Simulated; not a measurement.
**ReBi (NiAs-type structure)**

Computed with an electronic-structure code (plane waves, PAW, 420 eV cutoff): PBE, scalar-relativistic, no spin polarisation, Γ-centred 10×10×6 mesh, 0.05 eV Gaussian smearing; PAW files: the program's generated set soft_2.

```
CELL_PARAMETERS angstrom
4.56124 0.00000 0.00000
-2.28062 3.95015 0.00000
0.00000 0.00000 5.05343
ATOMIC_POSITIONS crystal
Re 0.00000 0.00000 0.00000
Re 0.00000 0.00000 0.50000
Bi 0.33333 0.66667 0.25000
Bi 0.66667 0.33333 0.75000
```

The start was a prototype's sites filled with these elements, not a measured cell.

Cell and atoms are those of this level's equilibrium.

The cell has space group P6_3/mmc (read at 0.01 Å). In it the stress is -0.01, -0.01, 0.00, 0.00, 0.00, 0.00 GPa and the largest force component 0.000 eV/Å. Each change below starts from this cell, without further relaxation. Stress is in GPa, positive in compression, in the order xx, yy, zz, yz, xz, xy; energies are counted from the cell above and are free energies with the smearing's entropy, which match forces and stress in a metal.

Problem. What happens when atom 3 (Bi) is moved by 0.20 Å along x?

Solution. The energy changes by 165.7 meV per cell, and the force on it along the shift is -1.699 eV/Å (−F/u = 8.49 eV/Å²). Stress: 1.54, 0.66, 1.17, 0.00, 0.00, 2.85.
```tsv
atom	Fx (eV/Å)	Fy	Fz
Re1	0.688	0.168	-0.156
Re2	0.688	0.168	0.156
Bi3	-1.699	-0.324	0.000
Bi4	0.323	-0.011	0.000
```
In a harmonic crystal the energy would rise by −½F·u = ½ × 8.49 × 0.20² eV = 169.9 meV, which matches.

Problem. One atom was moved along a Cartesian axis, and these forces appeared. Which atom, and about how far?
```tsv
atom	Fx (eV/Å)	Fy	Fz
Re1	0.000	0.000	0.453
Re2	0.000	0.000	-0.600
Bi3	0.000	0.000	0.071
Bi4	0.000	0.000	0.076
```

Solution. Atom 2 (Re) is moved by 0.08 Å along z; the energy changes by 20.8 meV per cell.

Problem. What stress follows from an engineering strain of 1 % in xy, atoms carried along?

Solution. 0.01, 0.00, 0.02, 0.00, 0.00, -0.66 GPa; the energy changes by 1.9 meV per cell.
```tsv
atom	Fx (eV/Å)	Fy	Fz
Re1	0.000	0.000	0.000
Re2	0.000	0.000	0.000
Bi3	0.078	-0.001	0.000
Bi4	-0.078	0.001	0.000
```
The change of the stress over the strain gives a clamped-atom stiffness of about 66 GPa for this component.
In a harmonic crystal the energy would rise by V(½Cε² − σ₀ε), with σ₀ the stress of the unstrained cell, = 1.9 meV, which matches.

Problem. What stress follows from an engineering strain of -2 % in yy, atoms carried along?

Solution. 1.17, 4.08, 2.33, 0.00, 0.00, 0.00 GPa; the energy changes by 22.5 meV per cell.
| atom | Fx (eV/Å) | Fy | Fz |
| --- | --- | --- | --- |
| Re1 | 0.000 | 0.000 | 0.000 |
| Re2 | 0.000 | 0.000 | 0.000 |
| Bi3 | 0.000 | 0.194 | 0.000 |
| Bi4 | 0.000 | -0.194 | 0.000 |
The change of the stress over the strain gives a clamped-atom stiffness of about 205 GPa for this component, a secant value that lies under the elastic constant in tension and over it in compression, by several per cent for each per cent of strain.
In a harmonic crystal the energy would rise by V(½Cε² − σ₀ε), with σ₀ the stress of the unstrained cell, = 23.2 meV, close to the run's value; the rest has the sign of the anharmonic part, which a secant stiffness overstates.

Problem. All atoms and the cell are disturbed at random:
```xyz
4
Lattice="4.6030 -0.0119 0.0131 -2.3118 3.9518 -0.0442 0.0145 -0.0481 5.1354" Properties=species:S:1:pos:R:3 pbc="T T T"
Re   -0.0831   -0.0174   -0.0075
Re   -0.0167    0.0112    2.4537
Bi    0.0309    2.6119    1.3723
Bi    2.3818    1.2620    3.8535
```
Give the energy change, the stress and the forces.

Solution. 180.6 meV per cell; stress -1.67, -0.54, -3.20, 0.78, 0.41, -0.14 GPa.
| atom | Fx (eV/Å) | Fy | Fz |
| --- | --- | --- | --- |
| Re1 | 0.645 | 0.077 | -0.277 |
| Re2 | 0.571 | -0.335 | 0.661 |
| Bi3 | -0.488 | 0.141 | -0.599 |
| Bi4 | -0.729 | 0.117 | 0.216 |

Problem. All atoms and the cell are disturbed at random:
```xyz
4
Lattice="4.6028 -0.0462 0.0312 -2.3415 3.9219 0.0186 0.0345 0.0437 4.9720" Properties=species:S:1:pos:R:3 pbc="T T T"
Re    0.0224   -0.0373   -0.0299
Re    0.0319    0.0573    2.4682
Bi    0.0284    2.6347    1.3038
Bi    2.2305    1.2865    3.7657
```
Give the energy change, the stress and the forces.

Solution. 154.3 meV per cell; stress 2.28, 3.89, 6.86, -1.22, -0.73, 3.48 GPa.
```tsv
atom	Fx (eV/Å)	Fy	Fz
Re1	-0.316	0.314	0.252
Re2	-0.247	-0.478	-0.017
Bi3	-0.564	-0.010	-0.195
Bi4	1.127	0.173	-0.041
```

For elements this heavy, spin–orbit coupling would shift levels and gaps; it isn't included here.

Timing: 7 timed runs behind this (PBE single point; inputs of 4 atoms) needed 8.3 to 38 s of wall time each (median 35 s), on 2 threads of Arm Neoverse V2. Launch command: `dft run input.yaml --threads 2 --pin off --max-ram 2662MiB --backend cpu --events-out ev --progress --plain --runs-dir out`. The hosts were shared, and the program was a development build.
